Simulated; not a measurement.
An ordered 4-atom cell of MgZnO₂ on the zincblende lattice (R3m) at its r2SCAN geometry. The base run uses r2SCAN on a modest mesh; each further run changes one setting, sensibly or not. Doubtful ones may also carry a cap on iterations. All numbers are computed, and spin polarisation is off unless an edit sets a moment.

Base input:
```yaml
crystal:
  lattice:
    - [1.6137571176, 0.9317031063, 5.2363915757]
    - [-1.6137571176, 0.9317031063, 5.2363915757]
    - [0.0, -1.8634062125, 5.2363915757]
  atoms:
    - { symbol: Mg, position: [1.0012440451, 0.0012440451, 0.0012440451] }
    - { symbol: Zn, position: [0.4992153593, 0.4992153593, 0.4992153593] }
    - { symbol: O, position: [0.3738385717, 0.3738385717, 0.3738385717] }
    - { symbol: O, position: [0.8757020238, 0.8757020238, 0.8757020238] }
kpoints:
  mp_grid: { grid: [6, 6, 6] }
hamiltonian:
  xc: r2scan
scf:
  occupations: { method: fixed }
  n_extra_bands: 5
output:
  forces: true
  stress: true
  eigenvalues: true
```

Base results:
```
Basis set: ecut = 500 eV, 1207 PW (Γ), FFT grids on a1−a3, a2−a3, a3
Symmetry: 6 space group operations
Space group: R3m (ITA 160)
k-points: 32 of 216 (time reversal used)
SCF converged after 8 iterations
Free energy (F): -6392.979035 eV
Fermi energy:    6.016150 eV
--- Stress (GPa, compression-positive) ---
        0.006038       0.000000       0.000000
        0.000000       0.006038       0.000000
        0.000000       0.000000       0.000118
  P = ⅓ Tr σ = 0.0041 GPa (0.041 kbar)
--- Band table (eV; the first three rows and the last of 32) ---
  k-point 0: bands = […, 1.7560, 4.6803, 4.6803, 5.7438, 6.0162, 6.0162, 8.2314, 13.7596, 15.1969, 20.0284, …]
  k-point 1: bands = […, 1.9298, 4.0667, 4.5845, 4.9334, 5.5882, 5.7540, 9.5913, 14.5126, 15.0187, 18.4936, …]
  k-point 2: bands = […, 2.3791, 3.2417, 3.6206, 4.3678, 5.0505, 5.2368, 11.6792, 14.0575, 16.0192, 17.1653, …]
  k-point 31: bands = […, 2.3045, 4.5690, 4.6907, 4.6907, 5.9757, 5.9757, 10.2699, 11.4667, 18.2902, 18.4462, …]
```
The gap over this mesh is 2.215 eV.

Command: `dft run input.yaml --threads 4 --pin off --max-ram 3686MiB --backend cpu --events-out ev --progress --plain --runs-dir out`. Wall time 3.4 s on 4 threads of Arm Neoverse V1, on a shared host, load about 0.6 per core; peak host memory 0.47 GiB.

**Question.** The input is altered as follows. How does the run end?
```yaml
basis:
  ecutwfc: 300
```

**Answer.** 555 plane waves in place of 1207. The free energy moves by +230 meV an atom, the mean stress by -0.24 GPa and the gap on the mesh by +0.017 eV (to 2.232). The basis is too small: these are errors of the cutoff.
```
Warning: basis.ecutwfc = 300 eV is below the records' recommended 500 eV, and the density's cutoff is lower with it unless basis.ecutrho_ratio is high enough to keep the records' density cutoff: compare with a run at a higher cutoff
Basis set: ecut = 300 eV, 555 PW (Γ), FFT grids on a1−a3, a2−a3, a3
SCF converged after 8 iterations
Free energy (F): -6392.060059 eV
Fermi energy:    5.966603 eV
--- Forces (eV/Å), atoms counted from 1 ---
  atom   1  Mg      0.00000      0.00000      0.00192
  atom   2  Zn      0.00000      0.00000      0.00829
  atom   3  O       0.00000      0.00000      0.06558
  atom   4  O       0.00000      0.00000    -0.07626
--- Stress (GPa, compression-positive) ---
       -0.317581       0.000000       0.000000
        0.000000      -0.317581       0.000000
        0.000000       0.000000      -0.066257
  P = ⅓ Tr σ = -0.2338 GPa (-2.338 kbar)
--- Band table (eV; the first three rows and the last of 32) ---
  k-point 0: bands = […, 1.6582, 4.6767, 4.6767, 5.7037, 5.9666, 5.9666, 8.1985, 13.7349, 15.2108, 20.0405, …]
  k-point 1: bands = […, 1.8888, 4.0487, 4.5726, 4.8814, 5.5544, 5.7065, 9.5627, 14.5042, 15.0136, 18.4959, …]
  k-point 2: bands = […, 2.3684, 3.2166, 3.5773, 4.3431, 5.0095, 5.1874, 11.6618, 14.0594, 16.0055, 17.1617, …]
  k-point 31: bands = […, 2.2955, 4.5129, 4.6727, 4.6727, 5.9234, 5.9234, 10.2443, 11.4396, 18.2833, 18.4400, …]
```

**Question.** The input is altered as follows. How does the run end?
```yaml
scf:
  mixing: { beta: 0.05 }
  max_iter: 87
```

**Answer.** It converges in 10 iterations against the base's 8. The result is the base's, as it should be for a key that only affects how the solution is found.

**Question.** Predict the outcome of this edit.
```yaml
scf:
  occupations: { method: methfessel_paxton, width: 0.2 }
```

**Answer.** Energy, stress and gap stay within 1 meV an atom, 0.1 GPa and 0.005 eV of the base. The width is small against the gap, so it doesn't matter.

**Question.** These lines are set or replaced. What follows?
```yaml
scf:
  n_extra_bands: 1
```

**Answer.** Energy, stress and gap stay within 1 meV an atom, 0.1 GPa and 0.005 eV of the base. Empty bands don't enter the energy of an insulator with fixed occupations.

**Question.** The input is altered as follows. How does the run end?
```yaml
hamiltonian:
  xc: lda
```

**Answer.** The cutoff follows the functional, from 500 to 420 eV. The mean stress moves by -4.93 GPa and the gap on the mesh by -0.559 eV (to 1.656). It's another functional on the same cell, so totals aren't comparable.
Lines that differ from the base's log, and the results:
```
Basis set: ecut = 420 eV, 923 PW (Γ), FFT grids on a1−a3, a2−a3, a3
SCF converged after 8 iterations
Free energy (F): -6261.685802 eV
Fermi energy:    5.943312 eV
--- Forces (eV/Å), atoms counted from 1 ---
  atom   1  Mg      0.00000      0.00000      0.03006
  atom   2  Zn      0.00000      0.00000    -0.02542
  atom   3  O       0.00000      0.00000      0.13010
  atom   4  O       0.00000      0.00000    -0.13473
--- Stress (GPa, compression-positive) ---
       -4.845483       0.000000       0.000000
        0.000000      -4.845483       0.000000
        0.000000       0.000000      -5.096727
  P = ⅓ Tr σ = -4.9292 GPa (-49.292 kbar)
--- Band table (eV; the first three rows and the last of 32) ---
  k-point 0: bands = […, 1.6519, 4.7283, 4.7283, 5.7105, 5.9433, 5.9433, 7.5996, 12.8348, 14.3246, 18.9434, …]
  k-point 1: bands = […, 1.8423, 4.0810, 4.6293, 4.8084, 5.5539, 5.6826, 8.9861, 13.6361, 14.1192, 17.4107, …]
  k-point 2: bands = […, 2.3131, 3.2151, 3.5174, 4.4025, 5.0098, 5.1762, 10.9797, 13.2720, 15.0157, 16.1459, …]
  k-point 31: bands = […, 2.2365, 4.4785, 4.7411, 4.7411, 5.8979, 5.8979, 9.6339, 10.7416, 17.1775, 17.3376, …]
```

**Question.** What happens with this change?
```yaml
accuracy: low
```

**Answer.** Energy, stress and gap stay within 1 meV an atom, 0.1 GPa and 0.005 eV of the base. The result hardly depends on this setting here.
